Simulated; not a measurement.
A relaxation of cell and atoms of Bi2Te2Se in the borrowed Sb2S2O type (No. 12) with the program, at the level r2SCAN+rVV10. It starts from the PBEsol minimum.

```yaml
crystal:
  lattice:
    - [6.1625726999, -2.1239005809, -0.6026148959]
    - [6.1625726999, 2.1239005809, -0.6026148959]
    - [-3.3725178309, 0.0, 12.1538619573]
  atoms:
    - { symbol: Bi, position: [0.7021549562, 0.7021549562, 0.850955854] }
    - { symbol: Bi, position: [0.2978450438, 0.2978450438, 0.149044146] }
    - { symbol: Bi, position: [0.4028410706, 0.4028410706, 0.5980373391] }
    - { symbol: Bi, position: [0.5971589294, 0.5971589294, 0.4019626609] }
    - { symbol: Te, position: [0.1713261661, 0.1713261661, 0.6082039078] }
    - { symbol: Te, position: [0.8286738339, 0.8286738339, 0.3917960922] }
    - { symbol: Te, position: [0.977023018, 0.977023018, 0.7870963947] }
    - { symbol: Te, position: [0.022976982, 0.022976982, 0.2129036053] }
    - { symbol: Se, position: [0.3548834238, 0.3548834238, 0.955496771] }
    - { symbol: Se, position: [0.6451165762, 0.6451165762, 0.044503229] }
kpoints:
  mp_grid: { grid: [6, 6, 2] }
hamiltonian:
  xc: r2scan
  dispersion: rvv10
scf:
  occupations: { method: fermi_dirac, width: 0.03 }
relax:
  f_tol: 0.01
  cell: {}
  max_steps: 120
output:
  write_density: true
  write_potential: true
  elf: true
  volumetric_format: npy
```

The trajectory has 8 recorded frames, each with fractional positions and then forces in eV/Å along x, y and z. The last, and any step after a large change of cell, is solved on a basis re-selected at its cell; pressure is positive in compression.

Step 1: energy 0.0 meV/atom from step 1, largest force component 0.165 eV/Å, pressure +1.07 GPa; a = 6.546 Å, b = 6.546 Å, c = 12.613 Å, α = 109.90°, β = 109.90°, γ = 37.86°
```
Bi 0.7022 0.7022 0.8510     0.013   0.000   0.116
Bi 0.2978 0.2978 0.1490    -0.013   0.000  -0.116
Bi 0.4028 0.4028 0.5980    -0.090   0.000   0.097
Bi 0.5972 0.5972 0.4020     0.090   0.000  -0.097
Te 0.1713 0.1713 0.6082     0.165   0.000  -0.042
Te 0.8287 0.8287 0.3918    -0.165   0.000   0.042
Te 0.9770 0.9770 0.7871    -0.025   0.000  -0.048
Te 0.0230 0.0230 0.2129     0.025   0.000   0.048
Se 0.3549 0.3549 0.9555    -0.162   0.000   0.039
Se 0.6451 0.6451 0.0445     0.162   0.000  -0.039
```

Step 2: energy -4.9 meV/atom from step 1, largest force component 0.090 eV/Å, pressure -0.40 GPa; a = 6.692 Å, b = 6.692 Å, c = 12.808 Å, α = 110.18°, β = 110.18°, γ = 37.46°
```
Bi 0.7021 0.7021 0.8526    -0.076   0.000   0.033
Bi 0.2979 0.2979 0.1474     0.076   0.000  -0.033
Bi 0.4014 0.4014 0.6010     0.057   0.000   0.010
Bi 0.5986 0.5986 0.3990    -0.057   0.000  -0.010
Te 0.1755 0.1755 0.6051    -0.090   0.000   0.019
Te 0.8245 0.8245 0.3949     0.090   0.000  -0.019
Te 0.9772 0.9772 0.7875     0.060   0.000  -0.073
Te 0.0228 0.0228 0.2125    -0.060   0.000   0.073
Se 0.3500 0.3500 0.9556     0.037   0.000   0.009
Se 0.6500 0.6500 0.0444    -0.037   0.000  -0.009
```

Step 3: energy -6.1 meV/atom from step 1, largest force component 0.075 eV/Å, pressure -0.03 GPa; a = 6.665 Å, b = 6.665 Å, c = 12.803 Å, α = 110.50°, β = 110.50°, γ = 37.48°
```
Bi 0.7016 0.7016 0.8534    -0.075   0.000  -0.015
Bi 0.2984 0.2984 0.1466     0.075   0.000   0.015
Bi 0.4017 0.4017 0.6004     0.001   0.000  -0.009
Bi 0.5983 0.5983 0.3996    -0.001   0.000   0.009
Te 0.1745 0.1745 0.6056    -0.022   0.000   0.001
Te 0.8255 0.8255 0.3944     0.022   0.000  -0.001
Te 0.9769 0.9769 0.7869     0.054   0.000  -0.016
Te 0.0231 0.0231 0.2131    -0.054   0.000   0.016
Se 0.3515 0.3515 0.9557    -0.012   0.000   0.036
Se 0.6485 0.6485 0.0443     0.012   0.000  -0.036
```

Step 4: energy -6.4 meV/atom from step 1, largest force component 0.040 eV/Å, pressure +0.04 GPa; a = 6.667 Å, b = 6.667 Å, c = 12.823 Å, α = 110.66°, β = 110.66°, γ = 37.44°
```
Bi 0.7005 0.7005 0.8536    -0.040   0.000  -0.032
Bi 0.2995 0.2995 0.1464     0.040   0.000   0.032
Bi 0.4013 0.4013 0.6000    -0.006   0.000  -0.016
Bi 0.5987 0.5987 0.4000     0.006   0.000   0.016
Te 0.1742 0.1742 0.6057    -0.001   0.000  -0.011
Te 0.8258 0.8258 0.3943     0.001   0.000   0.011
Te 0.9774 0.9774 0.7867     0.030   0.000  -0.003
Te 0.0226 0.0226 0.2133    -0.030   0.000   0.003
Se 0.3514 0.3514 0.9560     0.013   0.000  -0.008
Se 0.6486 0.6486 0.0440    -0.013   0.000   0.008
```

Step 5: energy -6.6 meV/atom from step 1, largest force component 0.015 eV/Å, pressure +0.03 GPa; a = 6.683 Å, b = 6.683 Å, c = 12.868 Å, α = 111.00°, β = 111.00°, γ = 37.31°
```
Bi 0.6984 0.6984 0.8538     0.002   0.000   0.009
Bi 0.3016 0.3016 0.1462    -0.002   0.000  -0.009
Bi 0.4006 0.4006 0.5994    -0.003   0.000  -0.013
Bi 0.5994 0.5994 0.4006     0.003   0.000   0.013
Te 0.1742 0.1742 0.6055     0.008   0.000  -0.007
Te 0.8258 0.8258 0.3945    -0.008   0.000   0.007
Te 0.9782 0.9782 0.7862    -0.006   0.000   0.009
Te 0.0218 0.0218 0.2138     0.006   0.000  -0.009
Se 0.3513 0.3513 0.9559    -0.013   0.000  -0.015
Se 0.6487 0.6487 0.0441     0.013   0.000   0.015
```

Step 6: energy -6.6 meV/atom from step 1, largest force component 0.026 eV/Å, pressure -0.03 GPa; a = 6.692 Å, b = 6.692 Å, c = 12.871 Å, α = 110.94°, β = 110.94°, γ = 37.24°
```
Bi 0.6976 0.6976 0.8539    -0.003   0.000   0.005
Bi 0.3024 0.3024 0.1461     0.003   0.000  -0.005
Bi 0.4010 0.4010 0.5989    -0.026   0.000   0.000
Bi 0.5990 0.5990 0.4011     0.026   0.000   0.000
Te 0.1751 0.1751 0.6060     0.010   0.000  -0.016
Te 0.8249 0.8249 0.3940    -0.010   0.000   0.016
Te 0.9781 0.9781 0.7862     0.002   0.000  -0.009
Te 0.0219 0.0219 0.2138    -0.002   0.000   0.009
Se 0.3507 0.3507 0.9550     0.000   0.000   0.004
Se 0.6493 0.6493 0.0450     0.000   0.000  -0.004
```

Step 7: energy -6.6 meV/atom from step 1, largest force component 0.008 eV/Å, pressure +0.01 GPa; a = 6.694 Å, b = 6.694 Å, c = 12.866 Å, α = 110.97°, β = 110.97°, γ = 37.25°
```
Bi 0.6975 0.6975 0.8540    -0.003   0.000  -0.008
Bi 0.3025 0.3025 0.1460     0.003   0.000   0.008
Bi 0.4006 0.4006 0.5989     0.001   0.000  -0.003
Bi 0.5994 0.5994 0.4011    -0.001   0.000   0.003
Te 0.1749 0.1749 0.6057    -0.004   0.000  -0.001
Te 0.8251 0.8251 0.3943     0.004   0.000   0.001
Te 0.9782 0.9782 0.7861    -0.001   0.000   0.005
Te 0.0218 0.0218 0.2139     0.001   0.000  -0.005
Se 0.3506 0.3506 0.9549     0.003   0.000  -0.002
Se 0.6494 0.6494 0.0451    -0.003   0.000   0.002
```

Step 8: energy -6.8 meV/atom from step 1, largest force component 0.008 eV/Å, pressure +0.01 GPa; a = 6.694 Å, b = 6.694 Å, c = 12.866 Å, α = 110.97°, β = 110.97°, γ = 37.25°
```
Bi 0.6975 0.6975 0.8540    -0.003   0.000  -0.008
Bi 0.3025 0.3025 0.1460     0.003   0.000   0.008
Bi 0.4006 0.4006 0.5989     0.001   0.000  -0.003
Bi 0.5994 0.5994 0.4011    -0.001   0.000   0.003
Te 0.1749 0.1749 0.6057    -0.004   0.000  -0.001
Te 0.8251 0.8251 0.3943     0.004   0.000   0.001
Te 0.9782 0.9782 0.7861    -0.001   0.000   0.005
Te 0.0218 0.0218 0.2139     0.001   0.000  -0.005
Se 0.3506 0.3506 0.9549     0.003   0.000  -0.002
Se 0.6494 0.6494 0.0451    -0.003   0.000   0.002
```

In 7 steps the volume changed by +4.4 %; between the first SCF and the last, each on a basis chosen for its cell, the energy fell by 6.8 meV an atom. Final cell: the symmetry is C2/m (No. 12, monoclinic); conventional cell a = 12.686 Å, b = 4.276 Å, c = 12.866 Å, β = 112.2°, 32.31 Å³ an atom. Around Bi lie 3 Se at 2.75–2.85 Å and 2 Te at 3.35 Å; around Bi lie 5 Te at 2.90–3.24 Å; around Te lie 3 Bi at 2.90–3.24 Å; around Te lie 4 Bi at 3.09–3.35 Å; around Se lie 3 Bi at 2.75–2.85 Å.

Run as `dft run input.yaml --threads 4 --pin off --max-ram 4608MiB --backend cpu --events-out ev --progress --plain --runs-dir out`. It took 2.8 min on 4 threads of Intel(R) Xeon(R) 6975P-C (Granite Rapids), with other jobs on the host; peak host memory 3 GiB.

These are computed values for a spin-unpolarised cell that may be hypothetical; none is a measurement.
